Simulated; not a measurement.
Level of theory: DFT PBE, scalar-relativistic, plane waves, PAW. All cells share a 420 eV cutoff and Γ-centred k meshes spaced at most about 0.3 Å⁻¹ (about 0.25 or finer for metals, 2π included). Spin is collinear in cells that carry moments; the others ran without spin or lost their moments.

Temperature and zero-point effects are left out.

Compare these two cells of Ta2Ti3N5, each relaxed at this level.

A. (no moments)

```
Ti Ta N
1.0
     2.78630    0.00000    0.00000
     0.00000    7.30652    2.53110
     0.00000   -7.30652    2.53110
Ti Ta N
3 2 5
Direct
  0.50000 0.07910 0.07910
  0.50000 0.66601 0.46727
  0.50000 0.46727 0.66601
  0.50000 0.25937 0.86131
  0.50000 0.86131 0.25937
  0.00000 0.80139 0.99886
  0.00000 0.40277 0.40277
  0.00000 0.99886 0.80139
  0.00000 0.59784 0.19941
  0.00000 0.19941 0.59784
```

B. (parallel moments up to 0.3 μB)

```
Ta Ti N
1.0
     2.92768    0.00000    0.00000
    -1.46384    2.53544    0.00000
     0.00000    0.00000   13.90341
Ta Ti N
2 3 5
Cartesian
  0.0000 0.0000 1.4546
  0.0000 0.0000 12.4488
  0.0000 0.0000 4.2691
  0.0000 0.0000 9.6344
  0.0000 0.0000 6.9517
  1.4638 0.8451 0.0000
  1.4638 0.8451 2.8532
  1.4638 0.8451 5.5920
  1.4638 0.8451 8.3114
  1.4638 0.8451 11.0502
```

**Question.** Which placement of the atoms is lower in energy, and by how much?

**Answer.** B is lower, by 28 meV/atom. The two share one framework of sites and differ in which element sits where. A has Ti and Ta ordered on tungsten carbide sites, space group Amm2 (No. 38), 10.3 Å³/atom and no gap on its mesh; B has Ta and Ti ordered on tungsten carbide sites, space group P-6m2 (No. 187), 10.3 Å³/atom and no gap. Counting N atoms around Ta and Ti (those within 1.25 times the shortest such distance or 1.15 times the sum of covalent radii, 1.27 where that leaves under three), A and B both have Ta 6, Ti 6. Their magnetic states differ too, which can make part of the margin. Both come from invented guesses.

The k mesh leaves some 4 meV/atom of noise in the energy of each metallic cell. Spin–orbit coupling, which can matter for Ta, is left out. The magnetic state reached may not be the lowest. Cells relaxed within their symmetry can be saddle points.
